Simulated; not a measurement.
An input:

```yaml
crystal:
  lattice:
    - [0.0, 2.6631674351, 2.6631674351]
    - [2.6631674351, 0.0, 2.6631674351]
    - [2.6631674351, 2.6631674351, 0.0]
  atoms:
    - { symbol: Os, position: [0.125, 0.125, 0.125] }
    - { symbol: Os, position: [0.875, 0.875, 0.875] }
hamiltonian:
  xc: pbesol
  pseudopotentials:
    kind: paw
    paw:
      Os: "pseudopotentials/Os.paw"
basis:
  ecutwfc: 420
  fft_grid_basis: typed
kpoints:
  mp_grid: { grid: [10, 10, 10], shift: [0, 0, 0] }
magnetization:
  spin_polarized: false
scf:
  occupations: { method: fermi_dirac, width: 0.1 }
relax:
  max_steps: 60
  f_tol: 0.01
  cell: {}
```

Terminal output

```
Warning: the record states the generating functional pbe (its physics header spells it `PBE`), which answers neither for hamiltonian.xc's functional nor for the pbesol family's — results may be inconsistent (PPs are generated against a specific XC)
Engine: dft, x86_64-unknown-linux-gnu
Pseudopotentials: kind: paw
Pseudopotential: Os, paw, valence charge 16, recommended cutoff 420 eV (normal) 
Functional definition: PBEsol
  exchange = pbesol_x
  correlation = pbesol_c
Crystal: 2 atoms, lattice volume = 37.777 Å³
Basis set: ecut = 420 eV, 725 PW (Γ), exchange–correlation on 54×54×54 points (8 copies of the dense FFT grid, shifted against one another)
Bands: 20, of which v1, the nominal top of the filled ones, is band 16 counted from 1 (15 counted from 0)
Symmetry: 48 space group operations
Space group: Fd-3m (ITA 227), of the structure as read, at distance tolerance 3.4e-5 Å
k-points: 47 of 1000
Non-local potential: Os, projectors of the file, l = 0: 3, l = 1: 2, l = 2: 2, l = 3: 1
PAW form: soft (Blöchl's): semilocal exchange-correlation on the pseudo side does not see the compensation charge
PAW frozen core: Os, regenerated for the run's functional, and the local potential with it (the file was generated under x = pbe(κ = 0.804, μ = 0.2195149727645171), c = pbe(β = 0.06672455060314922))
PAW one-centre angular grid: Os, 590 points (default); XC on 64 Gauss nodes
Initial density: superposition of atomic densities (neutral atoms: chi_scale 0, normalization atom), corrected by the library's trained network
Initial wavefunctions: pseudopotential atomic-orbital guess
Functional: x = pbesol(κ = 0.804, μ = 0.12345679012345678), c = pbesol(β = 0.046)
SCF iter   1: F=—  HF=-22498.847619 eV  |F-HF|=—  |Δ(HF+E_count)|=         —  Δρ=9.10e-3  dr2=3.74e-2  ethr=1.77e-3  ⟨swp⟩=5.0  Hψ=3919  notcnv=0
SCF iter   2: F=—  HF=-22498.841492 eV  |F-HF|=—  |Δ(HF+E_count)|=   6.13e-3  Δρ=5.08e-3  dr2=1.22e-2  ethr=1.17e-4  ⟨swp⟩=1.1  Hψ=1346  notcnv=0
SCF iter   3: F=—  HF=-22498.838927 eV  |F-HF|=—  |Δ(HF+E_count)|=   2.57e-3  Δρ=9.29e-4  dr2=3.22e-4  ethr=3.80e-5  ⟨swp⟩=2.0  Hψ=1322  notcnv=0
SCF iter   4: F=—  HF=-22498.838902 eV  |F-HF|=—  |Δ(HF+E_count)|=   2.47e-5  Δρ=2.02e-4  dr2=2.28e-5  ethr=1.01e-6  ⟨swp⟩=2.2  Hψ=1392  notcnv=0
SCF iter   5: F=—  HF=-22498.838889 eV  |F-HF|=—  |Δ(HF+E_count)|=   1.30e-5  Δρ=5.89e-5  dr2=1.01e-6  ethr=7.11e-8  ⟨swp⟩=2.1  Hψ=1308  notcnv=0
SCF iter   6: F=-22498.838890 eV  HF=-22498.838890 eV  |F-HF|=3.07e-8  |Δ(HF+E_count)|=   5.46e-7  Δρ=1.14e-5  dr2=3.39e-8  ethr=3.13e-10  ⟨swp⟩=4.0  Hψ=3055  notcnv=0
SCF 1 converged in 6 iterations: F = -22498.838890 eV  dr2 = 3.39e-8
relax step   1: F+E_penalty+E_count = -22498.83888976 eV  Δ(F+E_penalty+E_count) = +0.000e0 eV  max|allowed force component| = 1.388e-17 eV/Å  Δτ_max = 0.0000 Å  P = +27.061 GPa  Ω = 37.777 Å³  (6 SCF iters, dr2 threshold 1.00e-7 eV, accepted)
Crystal: 2 atoms, lattice volume = 43.575 Å³
...
Initial wavefunctions: pseudopotential atomic-orbital guess (no wavefunctions were taken with the density)
iter 1 solved again at ethr=3.16e-7 eV; its pass at ethr=3.10e-3 eV (dr2=1.01e-4 eV) is discarded
SCF iter   1: F=—  HF=-22499.137017 eV  |F-HF|=—  |Δ(HF+E_count)|=         —  Δρ=5.51e-4  dr2=3.92e-6  ethr=3.16e-7  ⟨swp⟩=3.0  Hψ=6249  notcnv=0
SCF iter   2: F=—  HF=-22499.137207 eV  |F-HF|=—  |Δ(HF+E_count)|=   1.89e-4  Δρ=2.81e-4  dr2=1.02e-6  ethr=1.22e-8  ⟨swp⟩=1.6  Hψ=1043  notcnv=0
SCF iter   3: F=—  HF=-22499.137272 eV  |F-HF|=—  |Δ(HF+E_count)|=   6.51e-5  Δρ=2.49e-6  dr2=1.15e-9  ethr=3.19e-9  ⟨swp⟩=1.1  Hψ=961  notcnv=0
SCF iter   4: F=—  HF=-22499.137272 eV  |F-HF|=—  |Δ(HF+E_count)|=  2.95e-10  Δρ=6.03e-7  dr2=2.28e-10  ethr=3.61e-12  ⟨swp⟩=2.0  Hψ=1689  notcnv=0
SCF iter   5: F=—  HF=-22499.137272 eV  |F-HF|=—  |Δ(HF+E_count)|=  4.73e-11  Δρ=2.53e-7  dr2=4.75e-11  ethr=1.00e-12  ⟨swp⟩=1.4  Hψ=1062  notcnv=0
SCF iter   6: F=-22499.137272 eV  HF=-22499.137272 eV  |F-HF|=7.28e-12  |Δ(HF+E_count)|=    0.00e0  Δρ=8.89e-8  dr2=5.09e-12  ethr=1.00e-12  ⟨swp⟩=5.0  Hψ=3739  notcnv=0
SCF 5 converged in 6 iterations: F = -22499.137272 eV  dr2 = 5.09e-12
relax step   5: F+E_penalty+E_count = -22499.13727173 eV  Δ(F+E_penalty+E_count) = -8.811e-4 eV  max|allowed force component| = 2.498e-16 eV/Å  Δτ_max = 0.0000 Å  P = -0.045 GPa  Ω = 41.648 Å³  stress off target by 4.53e-2 GPa  SCF on the basis re-selected at this cell (its energy is not comparable with the rows above)  (6 SCF iters)
basis re-selected at this cell: Δ(F+E_penalty+E_count) = -8.811e-4 eV, ΔP = +0.001 GPa vs the last step (what re-selecting the basis moved, of the pressure what is left beyond the Pulay correction that the steps carried, after the strain that the cell walked since its last selection, with what the two solves' SCF thresholds leave and, on support functions, any second-order correction that the steps lacked; it is no measure of the basis error at this ecutwfc). This SCF's stress stands 4.53e-2 GPa from its target on what of the cell is left free (relax.cell.stress_tol is 5.00e-2 GPa) and its largest allowed force component is 2.50e-16 eV/Å (relax.f_tol is 1.00e-2 eV/Å): within both
SCF converged after 6 iterations
Free energy (F): -22499.137272 eV
Harris-Foulkes:  -22499.137272 eV  (|F-HF|=7.28e-12)
Internal energy: -22499.081397 eV  (E = F + TS)
E sigma→0 (E₀):  -22499.109334 eV
Entropy (-TS):   -0.055875 eV (-27.938 meV/atom)
Fermi energy:    15.630420 eV
--- Per-component energies (eV) ---
  E_band       = -444.145619
  E_kinetic    = 1120.463321
  E_local      = -2877.486297  (includes V_loc(G=0)·N_el)
  E_nonlocal   = 6.414614
  E_hartree    = 1146.814567
  E_xc         = -526.148479
  E_vxc        = -561.811618  (∫ρ·V_xc dr)
  E_paw        = -17760.778533  (= ΣΔE_a)
  E_vpaw       = -425.354686  (= ΣTr[D̂ρ^β])
  E_aug_tail   = -0.000176  (compensation charges beyond the density's cutoff)
  E_ewald      = -3608.856281
  E_core_change = 0.495866  (= ΣΔE_core)
  E_smearing   = -0.055875  (= −TS)
  E_closure    = -0.000000  (closes the sum)
  Σ components = -22499.137272   (vs F -22499.137272, Δ=0.00e0)
--- Forces (eV/Å), atoms counted from 1 ---
  atom   1  Os    -0.00000000    -0.00000000    -0.00000000
  atom   2  Os     0.00000000     0.00000000     0.00000000
  max |Σ_I F_I| component: 4.63e-17 eV/Å
--- Stress (GPa, compression-positive) ---
       -0.045306      -0.000000       0.000000
       -0.000000      -0.045306       0.000000
        0.000000       0.000000      -0.045306
  P = ⅓ Tr σ = -0.0453 GPa (-0.453 kbar)
--- Relaxed structure (4 steps of the walk, 4 accepted, 1 SCFs on fresh bases) ---
  F+E_penalty+E_count = -22499.13727173 eV   max|allowed force component| = 2.498e-16 eV/Å   (the final SCF, on the basis selected at the relaxed cell)
  cell:  # Å, volume = 41.6484 Å³
    - [3.864322248244853e-34, 2.751204519388103, 2.751204519388103]
    - [2.751204519388103, 6.28462384383898e-34, 2.751204519388103]
    - [2.751204519388103, 2.751204519388103, -3.59860649823251e-34]
  atoms:
    - { symbol: Os, position: [0.12500000000000003, 0.12500000000000003, 0.12500000000000003] }
    - { symbol: Os, position: [0.8750000000000001, 0.8750000000000001, 0.8750000000000001] }
```

The PBEsol relaxation behind this (2 atoms in its input) took 2.9 s of wall time on 2 threads of Intel Xeon Platinum 8488C (Sapphire Rapids). The host was shared with other jobs. The program was a development build.
